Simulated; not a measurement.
**Gd2SeO2 (Ce2O2S type): which electronic and magnetic state is lowest**

The task here is to estimate one member of a computed series from the others.

Program: an electronic-structure code. Level of theory: DFT r²SCAN, scalar-relativistic, plane waves, PAW. These are calculated values, not measurements.

1 further run of the same task is left out (set aside as unsound or not needed).

### The structure to begin with

It takes space group P-3m1 (No. 164, trigonal). Conventional cell: a = 3.892 Å, b = 3.892 Å, c = 6.877 Å, α = 90.00°, β = 90.00°, γ = 120.00°. Around Gd (site symmetry 3m) lie 4 O at 2.30 to 2.32 Å and 3 Se at 3.00 Å. O (site symmetry 3m) is surrounded by 4 Gd at 2.30 to 2.32 Å. Se (site symmetry -3m) is surrounded by 6 Gd at 3.00 Å.

Coordinates:

```
CELL_PARAMETERS angstrom
3.89151 0.00000 0.00000
-1.94576 3.37015 0.00000
0.00000 0.00000 6.87710
ATOMIC_POSITIONS crystal
Gd 0.33333 0.66667 0.28985
Gd 0.66667 0.33333 0.71015
O 0.33333 0.66667 0.62498
O 0.66667 0.33333 0.37502
Se 0.00000 0.00000 0.00000
```

This cell comes from an earlier session at r²SCAN: 18.039 Å³/atom at -0.01 GPa, on a 8×8×4 mesh, gap on the mesh 2.22 eV, moments in the atoms' spheres Gd 6.86 μB.

The first run:

input.yaml

```yaml
crystal:
  lattice:
    - [3.8915141348, 0.0, 0.0]
    - [-1.9457570674, 3.3701501, 0.0]
    - [0.0, 0.0, 6.8771001136]
  atoms:
    - { symbol: Gd, position: [0.3333333333, 0.6666666667, 0.2898504774] }
    - { symbol: Gd, position: [0.6666666667, 0.3333333333, 0.7101495226] }
    - { symbol: O, position: [0.3333333333, 0.6666666667, 0.6249837525] }
    - { symbol: O, position: [0.6666666667, 0.3333333333, 0.3750162475] }
    - { symbol: Se, position: [0.0, 0.0, 0.0] }
basis:
  ecutwfc: 500
  ecutrho_ratio: 4
kpoints:
  mp_grid: { grid: [8, 8, 4] }
hamiltonian:
  xc: r2scan
scf:
  occupations: { method: gaussian, width: 0.05 }
output:
  forces: true
  stress: true
  eigenvalues: true
```

Run with:

```console
$ dft run input.yaml --threads 4 --pin off --max-ram 8192MiB --backend cpu --events-out ev --progress --plain --runs-dir out
```

Steps of the session up to this table: No spin polarisation; Antiferromagnetic in the cell, signs +-; Small parallel starting moments.

One of the session's tables, all rows but one given; the rest of the session is left out.

It belongs to the step «The magnetic starts side by side». 

```
                                  start  from the base state (meV/atom)  pressure (GPa)
                          ferromagnetic                             0.0           -0.01
                   no spin polarisation                          3516.6           -1.51
antiferromagnetic in the cell, signs +-                               ?               ?
        small parallel starting moments                             0.0           -0.01
```

Estimate the missing values for antiferromagnetic in the cell, signs +-.

**Answer.** from the base state (meV/atom): -1.9; pressure (GPa): -0.07. In the column «from the base state (meV/atom)» it is the lowest.

To keep in mind: Only a few orders and starts were tried, so a lower state isn't excluded. Warnings in the runs' records: look outside group, stability check not made, given moment on shells.

Wall times with 5 atoms in the input, where recorded: r2SCAN single point (3 runs), 21 s to 1.9 min each; r2SCAN fixed-volume relaxation, 56 s. They ran on 4 threads of Arm Neoverse V1. This isn't a like-for-like benchmark. The hosts were shared, so the times are rough. The program was a development build.
